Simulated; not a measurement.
## Relaxing rubidium (omega (AlB2-type))

All numbers below come from DFT, revPBE, plane waves (420 eV) with PAW, scalar-relativistic. The PAW files were generated under PBE, with cores re-solved for the functional.

k-point mesh 5×5×7, Fermi-Dirac smearing 0.1 eV, no spin polarisation. Cell and atoms relax.

Starting structure:

```yaml
crystal:
  lattice:
    - [7.8956864786, 0.0, 0.0]
    - [-3.9478432393, 6.8378650708, 0.0]
    - [0.0, 0.0, 4.8400558114]
  atoms:
    - { symbol: Rb, position: [0.0, 0.0, 0.0] }
    - { symbol: Rb, position: [0.3333333333, 0.6666666667, 0.5] }
    - { symbol: Rb, position: [0.6666666667, 0.3333333333, 0.5] }
hamiltonian:
  xc: revpbe
  pseudopotentials:
    kind: paw
    paw:
      Rb: "pseudopotentials/Rb.paw"
basis:
  ecutwfc: 420
  fft_grid_basis: typed
kpoints:
  mp_grid: { grid: [5, 5, 7], shift: [0, 0, 0] }
magnetization:
  spin_polarized: false
scf:
  occupations: { method: fermi_dirac, width: 0.1 }
relax:
  max_steps: 60
  f_tol: 0.01
  cell: {}
```

**Question.** What cell does the relaxation end in?

**Answer.** P6/mmm with a = 8.333 Å, c = 4.985 Å (c/a = 0.598); 99.91 Å³ per atom against 87.10 at the start (14.7 %).

**Question.** How much energy does the relaxation gain?

**Answer.** 16.1 meV per atom.

Path of the relaxation (the plane waves are chosen anew near the end, which can shift the energy a little):

```tsv
step	E − E(final) (meV/atom)	V (Å³/atom)	P (GPa)	max force (eV/Å)
0	16.14	87.104	0.42	0.000
1	12.71	88.446	0.36	0.000
2	0.34	98.195	0.05	0.000
3	0.02	99.911	0.01	0.000
4	0.00	99.911	0.01	0.000
```

Run time: the revPBE relaxation behind this (3 atoms in its input) took 5.8 s (wall time) on 2 threads of Intel Xeon 6975P-C (Granite Rapids). The host was shared with other jobs. The program was a development build.
